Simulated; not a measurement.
All numbers below come from DFT PBE, scalar-relativistic, plane waves, PAW. Several structures of Zr3AlN3 were relaxed, and the powder pattern of one of them was computed from 10° to 70° in 2θ (λ = 1.5406 Å; lines under 1 % are left out).

Cu Kα1 powder pattern (kinematic, no thermal factors).
```
2θ (°)  relative intensity
 10.43                  15
 20.94                   7
 27.46                   4
 29.45                  15
 31.64                  15
 34.79                 100
 39.22                  66
 40.70                   2
 42.63                  20
 44.88                   3
 51.24                  15
 56.68                  21
 59.31                  28
 61.10                   1
 61.68                  10
 65.15                   3
 66.38                   7
 68.25                  30
 68.79                   1
```

Task: Which structure gives it?
A.

Space group P-6m2 (No. 187). a = 3.265 Å, b = 3.265 Å, c = 9.964 Å, α = 90.00°, β = 90.00°, γ = 120.00°
| atom | site | symmetry | x | y | z |
| --- | --- | --- | --- | --- | --- |
| Zr | 2h | 3m. | 0.3333 | 0.6667 | 0.7711 |
| Zr | 1b | -6m2 | 0.0000 | 0.0000 | 0.5000 |
| Al | 1a | -6m2 | 0.0000 | 0.0000 | 0.0000 |
| N | 1c | -6m2 | 0.3333 | 0.6667 | 0.0000 |
| N | 2i | 3m. | 0.6667 | 0.3333 | 0.6383 |

B.

Space group P4/mmm (No. 123). a = 3.246 Å, b = 3.246 Å, c = 8.476 Å, α = 90.00°, β = 90.00°, γ = 90.00°
```
atom  site  symmetry       x       y       z
  Zr    2h       4mm  0.5000  0.5000  0.2766
  Zr    1a     4/mmm  0.0000  0.0000  0.0000
  Al    1b     4/mmm  0.0000  0.0000  0.5000
   N    2g       4mm  0.0000  0.0000  0.2636
   N    1c     4/mmm  0.5000  0.5000  0.0000
```

C.

Space group P3m1 (No. 156). a = 3.175 Å, b = 3.175 Å, c = 10.466 Å, α = 90.00°, β = 90.00°, γ = 120.00°
```
atom  site  symmetry       x       y       z
  Zr    1b       3m. 0.3333  0.6667  0.7548
  Zr    1c       3m. 0.6667  0.3333  0.4967
  Zr    1b       3m. 0.3333  0.6667  0.2396
  Al    1a       3m. 0.0000  0.0000  0.9993
   N    1c       3m. 0.6667  0.3333  0.8938
   N    1a       3m. 0.0000  0.0000  0.6320
   N    1a       3m. 0.0000  0.0000  0.3638
```

Result: B. Its strongest line, at 2θ = 34.79°, has d = λ/(2 sin θ) = 2.577 Å and is the (1 0 2) reflection of the conventional P4/mmm cell with a = 3.246 Å, c = 8.476 Å. The others have their strongest lines at 36.5° (A); 36.9° (C).

The cells needn't be stable.
